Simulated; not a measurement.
**6 guesses for Li3SiN2 and where they end**

All numbers below come from DFT PBE, scalar-relativistic, plane waves, PAW. Settings: cutoff 420 eV, Γ-centred meshes spaced at most about 0.3 Å⁻¹, and about 0.25 Å⁻¹ or finer for metals (2π included), Gaussian smearing. No spin polarisation in the final relaxations.

Each guess was relaxed in cell and atoms at zero pressure, within the symmetry of its start. These are static total energies at zero pressure. Coordination counts N atoms around Li and Si (those within 1.25 times the shortest such distance or 1.15 times the sum of covalent radii; a plus sign parts nearer from farther groups; the shortest distance is added where it exceeds 1.18 times the sum of covalent radii; a slash parts the counts of unlike sites).

```tsv
guess	made from	start group	V start (Å³/atom)	end group	V end (Å³/atom)	coordination at the end	gap on mesh (eV)	E over the lowest end (meV/atom)
1	random cell	P4/mmm	13.9	P4/mmm	10.7	Li 2, Si 2	0	485
2	Li3Tl2Cd type	P4/mmm	11.1	P4/mmm	11.1	Li 4/8 from 2.9 Å, Si 2	0	259
3	LaZn2Ni3 type	P6/mmm	11.7	P6/mmm	8.9	Li 4, Si 6 from 2.6 Å	0	616
4	Li2ZnCu3 type	R-3m	12.7	?	?	?	?	?
5	Zr2P3S type	P4mm	10.0	P4mm	8.7	Li 4/1+4, Si 1	0	0
6	random cell	P4/mmm	12.7	P4/mmm	18.3	Li 4/8 from 4.7 Å, Si 4	0	170
```

Guess 4 as it starts:

```yaml
crystal:
  lattice:
    - [2.36566, 1.36581, 3.92228]
    - [-2.36566, 1.36581, 3.92228]
    - [0.00000, -2.73163, 3.92228]
  atoms:
    - { symbol: Li, position: [0.00000, 0.50000, 0.50000] }
    - { symbol: Li, position: [0.50000, 0.00000, 0.50000] }
    - { symbol: Li, position: [0.50000, 0.50000, 0.00000] }
    - { symbol: Si, position: [0.50000, 0.50000, 0.50000] }
    - { symbol: N, position: [0.87742, 0.87742, 0.87742] }
    - { symbol: N, position: [0.12258, 0.12258, 0.12258] }
```

**Question.** Fill in the missing row: what does this guess relax into, and where does it rank?

**Answer.** It ends in space group R-3m (No. 166), with a = 3.870 Å, c = 14.445 Å, 10.4 Å³/atom and no gap. It lies 1.10 eV/atom over the lowest end, above guess 3 and so the highest of the set. Counting N atoms around Li and Si, this end has Li 2, Si 6 from 2.4 Å and the lowest (guess 5) has Li 4/1+4, Si 1.

```xyz
6
Lattice="1.9348 1.1171 4.8152 -1.9348 1.1171 4.8152 0.0000 -2.2341 4.8152" Properties=species:S:1:pos:R:3 pbc="T T T"
Li   -0.9674   -0.5585    4.8152
Li    0.9674   -0.5585    4.8152
Li    0.0000    1.1171    4.8152
Si    0.0000    0.0000    7.2227
N     0.0000    0.0000   11.1267
N     0.0000    0.0000    3.3187
```

The zero of energy is the elements' standard structures at the same level (N₂ as a molecule); no fitted shifts are applied.

**Question.** Is the lowest end bound against the elements?

**Answer.** Yes: its formation energy is −0.28 eV/atom. It lies below the elements, which doesn't yet make it stable against other compounds or structures.

Weakly bound directions are ill-defined at this level, which has no dispersion term (P4/mmm at 18.3 Å³/atom), and this can change margins and order among such cells. In P4mm, P4/mmm at 18.3 Å³/atom, P4/mmm at 11.1 Å³/atom, P4/mmm at 10.7 Å³/atom, P6/mmm and others an odd number of electrons in the primitive cell allows no gap without spin; a larger cell or a magnetic state could open one. A magnetic state wasn't ruled out in cells without spin, among them P4/mmm at 11.1 Å³/atom, P6/mmm, R-3m. Cells relaxed within their symmetry can be saddle points. A lower structure may well exist outside this small set. Some candidate types were left out of the draw beforehand, so a known form may be missing.

Run times: 6 of the runs behind this (PBE cell relaxation; inputs of 6 atoms) needed 33 s to 4.9 min of wall time each (median 42 s), on one thread of Arm Neoverse V1. Launch command: `dft run input.yaml --threads 1 --pin off --max-ram 2560MiB --backend cpu --events-out ev --progress --plain --runs-dir out`. The hosts were shared, and the program was a development build.
